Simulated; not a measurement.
LuNi2Si2 in the ThCr2Si2-type structure

Method: r²SCAN, scalar-relativistic; collinear spin; PAW, 500 eV, 10×10×10 k-mesh, Gaussian smearing of 0.05 eV; PAW files: the program's generated set soft_2.

```
Lu Ni Si
1.0
    -1.94267    1.94267    4.72437
     1.94267   -1.94267    4.72437
     1.94267    1.94267   -4.72437
Lu Ni Si
1 2 2
Direct
  0.00000 0.00000 0.00000
  0.75000 0.25000 0.50000
  0.25000 0.75000 0.50000
  0.37462 0.37462 0.00000
  0.62538 0.62538 0.00000
```

The start was a prototype's sites filled with these elements; the Crystallography Open Database holds the compound in this structure.

Magnetic state: weakly polarised, site spin moments Ni 0.06 μB.

The run above is the reference. The same cell was run again with other input settings; several of them aren't fit for production, so the rows show the settings' effect and aren't properties of the material.

| keys changed | outcome | ΔE (meV/atom) | P (GPa) | gap on the mesh (eV) | cell moment (μB) | largest force component (eV/Å) | SCF iterations | rough core-seconds | new warnings |
| --- | --- | --- | --- | --- | --- | --- | --- | --- | --- |
| none (reference) | converged | 0.0 | -0.1 | metal | 0.17 | 0.005 | – | – | – |
| scf.algorithm: "density_mixing"; scf.n_extra_bands: 2 | converged | 0.0 | -0.1 | metal | 0.17 | 0.005 | 31 | 300 | moment headroom below auto |

ΔE is the energy with the smearing extrapolated to zero. It is left out where the change alters the Hamiltonian or the spin treatment. The varied runs start from atomic densities (corrected by the program's trained start where that serves), with the default search for lower states unless a row changes it.

**Question.** What happens with these changes: hamiltonian.hubbard: {"sites": [{"species": "Ni", "l": "d", "u_eff": 5.0}], "double_counting": "fll"}?

**Answer.** outcome converged, P (GPa) -0.3, gap on the mesh (eV) metal, cell moment (μB) 0.00, largest force component (eV/Å) 0.081, SCF iterations 27, rough core-seconds 400, new warnings filled band counts differ across k points; seeded moment not kept.

3 further runs (cut off, refused for memory, with changed atoms or starts, or in doubt) are left out.

Of the reference: These numbers lack spin–orbit coupling. The run wasn't fully tested for a lower electronic state. So small a moment in a metal hangs on mesh and smearing, and semilocal functionals can overstate it, so the real crystal may have none. Site moments are of spin, integrated over atomic spheres.

Hardware used for the timed run behind this: 4 threads of Arm Neoverse V1. The host was shared, and the program was a development build.
